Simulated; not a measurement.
# AgI at 2.3 GPa: an elastic run with k mesh shifted by half a step

These are results of an electronic-structure code, DFT PBE, scalar-relativistic, plane waves, PAW, not measurements.

Launched with:
```bash
dft run input.yaml --threads 1 --pin off --max-ram 1228MiB --backend cpu --events-out ev --progress --plain --runs-dir out
```

Input (bare energies are in eV):
```yaml
crystal:
  lattice:
    - [0.0, 3.0204, 3.0204]
    - [3.0204, 0.0, 3.0204]
    - [3.0204, 3.0204, 0.0]
  atoms:
    - { symbol: Ag, position: [0.0, 0.0, 0.0] }
    - { symbol: I, position: [0.5, 0.5, 0.5] }
basis:
  ecutwfc: 420
kpoints:
  mp_grid: { grid: [8, 8, 8], shift: [0.5, 0.5, 0.5] }
hamiltonian:
  xc: pbe
scf:
  occupations: { method: fixed }
output:
  forces: true
  stress: true
  eigenvalues: true
elastic:
  mode: relaxed_ion
  stencil: two_point
```

From the output:
```
--- Elastic constants: 2 strain directions × 2 members + reference (group order 12) ---
  dense FFT box of the reference and of every strained cell: 30×30×30
  strains applied: 11, 23; error gains: componentwise 1.00 (the most a stress slope's error grows in a printed constant), spectral 1.73 (1 for all six strains in a standard setting)
  C = ∂σ_k/∂η_j (tension-positive GPa; Voigt order 11 22 33 23 13 12):
        73.611     33.545     33.545      0.002     -0.012     -0.012
        33.545     73.611     33.545     -0.012      0.002     -0.012
        33.545     33.545     73.611     -0.012     -0.012      0.002
         0.004     -0.013     -0.013      9.818      0.002      0.002
        -0.013      0.004     -0.013      0.002      9.818      0.002
        -0.013     -0.013      0.004      0.002      0.002      9.818
  reference stress σ⁰ (GPa):     -2.337     -2.337     -2.337      0.002      0.002      0.002
  C* (energy form; C + prestress term) asymmetry max|C*_kj − C*_jk| = 4.273e-3 GPa — a small one proves nothing (zero by symmetry where the batch's group is 432, −43m or m−3m); a large one is finite-difference/SCF noise where every solve ...
  moduli (Voigt/Reuss/Hill, GPa): K = 46.90/46.90/46.90   G = 13.90/12.33/13.12   E = 36.00   ν = 0.372
  mechanically stable: yes (min eigenvalue of sym C = 9.82 GPa)
  strain η (Voigt 11):  stress-route row diagonal C_11 = 73.61 GPa, energy-path curvature d²(F+E_count+ΔE)/dδ²/Ω₀ = 73.80 GPa
         δ    σ_11 (GPa) F (eV) n_scf n_hpsi n_pw
    -2.000e-3      -2.4866      -15103.7951889       7   55365   1084   relax 0 steps, max|allowed force component| 7.57e-29 eV/Å
     2.000e-3      -2.1922      -15103.7984070       7   51289   1089   relax 0 steps, max|allowed force component| 9.78e-29 eV/Å
  strain η (Voigt 23):  stress-route row diagonal C_44 = 9.82 GPa, energy-path curvature d²(F+E_count+ΔE)/dδ²/Ω₀ = 11.06 GPa
         δ    σ_23 (GPa) F (eV) n_scf n_hpsi n_pw
    -2.000e-3      -0.0181      -15103.7968433       7   51894   1088   relax 0 steps, max|allowed force component| 4.89e-29 eV/Å
     2.000e-3       0.0212      -15103.7968401       5   39123   1086   relax 0 steps, max|allowed force component| 3.94e-31 eV/Å
```

Beside the reference run (Plane waves to 420 eV; Γ-centred k mesh 8×8×8; fixed occupations. No spin polarisation.), the elastic coefficients (GPa; two-point stencil, strain 0.002 and ions relaxed unless stated):
| setting | C11 | C12 | C44 |
| --- | --- | --- | --- |
| reference run | 73.6 | 33.6 | 9.8 |
| k mesh shifted by half a step | 73.6 | 33.5 | 9.8 |

The cell is the ideal cubic rocksalt prototype; this isn't the usual structure of the compound.

Of two timed runs behind this (PBE elastic-constant; inputs of 2 atoms), the shorter needed 31 s of wall time and the longer 55 s, on one thread (processor not recorded). The program was a development build.
